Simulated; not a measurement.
These are results of DFT PBE, scalar-relativistic, plane waves, PAW, not measurements. Settings: cutoff 420 eV, Γ-centred meshes spaced at most about 0.3 Å⁻¹, and about 0.25 Å⁻¹ or finer for metals (2π included), Gaussian smearing. Spin is collinear in cells that carry moments; the others ran without spin or lost their moments.

All energies are static (0 K, no zero-point motion).

Question: Order these relaxed structures of TaBrF4 by energy, lowest first, with the energy over the lowest of them.
1.
(opposed moments up to 0.4 μB)
Space group P4/mmm (No. 123). a = 3.508 Å, b = 3.508 Å, c = 9.226 Å, α = 90.00°, β = 90.00°, γ = 90.00°
```json
{"atom": "Ta", "site": "1a", "symmetry": "4/mmm", "x": "0.0000", "y": "0.0000", "z": "0.0000"}
{"atom": "Br", "site": "1d", "symmetry": "4/mmm", "x": "0.5000", "y": "0.5000", "z": "0.5000"}
{"atom": "F", "site": "4i", "symmetry": "2mm.", "x": "0.5000", "y": "0.0000", "z": "0.8773"}
```

2.
(no moments)
Space group Cmmm (No. 65). a = 5.263 Å, b = 7.464 Å, c = 3.649 Å, α = 90.00°, β = 90.00°, γ = 90.00°
| atom | site | symmetry | x | y | z |
| --- | --- | --- | --- | --- | --- |
| Ta | 2d | mmm | 0.0000 | 0.0000 | 0.5000 |
| Br | 2b | mmm | 0.5000 | 0.0000 | 0.0000 |
| F | 4i | m2m | 0.5000 | 0.3582 | 0.0000 |
| F | 4f | ..2/m | 0.2500 | 0.2500 | 0.5000 |

Answer: 1 (0 meV/atom), 2 (426 meV/atom). Counting Br or F atoms around Ta (for each partner element, those within 1.25 times its shortest distance or 1.15 times the sum of covalent radii, where it is the nearest in units of that sum or under 1.3): cell 1 has Ta 8; cell 2 has Ta 12. Both come from invented guesses. The lowest form computed isn't among them: it has space group P4/mmm (No. 123), 19.3 Å³/atom and lies 67 meV/atom below the best shown.

No dispersion correction is applied, so the spacing and binding between layers, chains or molecules are poorly described (P4/mmm), and this can change margins and order among such cells. Spin–orbit coupling, which can matter for Ta, is left out. Another magnetic order may lie lower. Cells relaxed within their symmetry can be saddle points. Some types were kept out of the candidates beforehand, so the set may lack a known form.
